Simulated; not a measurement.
# Au — field gradients at the nuclei

The cell is an entry of the Crystallography Open Database (COD) whose atoms were relaxed with PBE, the cell held.

```cif
data_structure
_symmetry_space_group_name_H-M 'P 1'
_symmetry_Int_Tables_number 1
_cell_length_a 2.9000
_cell_length_b 2.9000
_cell_length_c 4.8800
_cell_angle_alpha 90.000
_cell_angle_beta 90.000
_cell_angle_gamma 120.000
_cell_volume 35.54
loop_
_atom_site_label
_atom_site_type_symbol
_atom_site_fract_x
_atom_site_fract_y
_atom_site_fract_z
_atom_site_occupancy
Au1 Au 0.33333 0.66667 0.75000 1
Au2 Au 0.66667 0.33333 0.25000 1
```

Atom numbers follow the list; atoms alike are taken as one site, whose name carries the number of the first.

Level of theory: DFT, LDA, plane waves and PAW, scalar-relativistic, 420 eV cutoff, Γ-centred 18×18×10 k-points, Fermi–Dirac smearing 0.05 eV.

V_zz is the principal component of the electric field gradient with the largest magnitude, η = (V_xx − V_yy)/V_zz and C_Q = eQV_zz/h.

¹⁹⁷Au: I = 3/2, Q = 547.0 mb. Quadrupole moments are those of Pyykkö's year-2017 table.

```tsv
site	atoms (order as listed)	first shell	V_zz (10²¹ V/m²)	η	C_Q (MHz)
Au	1, 2	12 Au at 2.90–2.96 Å	1.02	0.00	13.6
```

An axis of threefold or higher order runs through Au, so V_zz lies along it and η is zero.

At this cell the LDA pressure is -11 GPa, so with LDA the cell would shrink if it were relaxed. The run finds no gap above 0.1 eV (a metal, or nearly one), so the gradients can move by 10 % or more with the k-mesh. Spin–orbit coupling is left out, which by the program's warning shifts gradients at and beside heavy atoms such as Au by some per cent, and by up to a factor of two.

Cost: the run behind this (2 atoms in its input) took 12 s (wall time) on one thread of Arm Neoverse V1, with a peak memory of 0.44 GiB. Launch command: `dft run input.yaml --threads 1 --pin off --max-ram 3072MiB --backend cpu --events-out ev --progress --plain --runs-dir out`. The host was shared, and the program was a development build.
